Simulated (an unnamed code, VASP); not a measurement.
**One calculation of MgSe, two programs**

```
CELL_PARAMETERS angstrom
0.00000 2.81565 2.81565
2.81565 0.00000 2.81565
2.81565 2.81565 0.00000
ATOMIC_POSITIONS crystal
Mg 0.00000 0.00000 0.00000
Se 0.25000 0.25000 0.25000
```

Change from the starting cell: hydrostatic strain -5.3%.

Alike in both runs: task single point; functional PBE; k mesh 8 × 8 × 8; occupations fermi-dirac, width 0.02 eV; no spin polarisation.

|  | VASP | unnamed code |
| --- | --- | --- |
| version | VASP 6.6.1 | unnamed code |
| potentials or method | VASP PAW PBE potentials, release 64 (Mg, Se) | plane waves, PAW |
| plane-wave cutoff (eV) | 520 | 420 |
| valence electrons in the cell | 8 | 26 |

VASP gave:

- gap on the k mesh at the Fermi level (eV): 3.23
- pressure (GPa): 12.4

Problem. Estimate the unnamed code's values.

Solution. gap on the k mesh at the Fermi level (eV): 3.24; pressure (GPa): 12.4.

The two sets of potentials don't hold the same shells in valence.

A k mesh can miss the band edges.
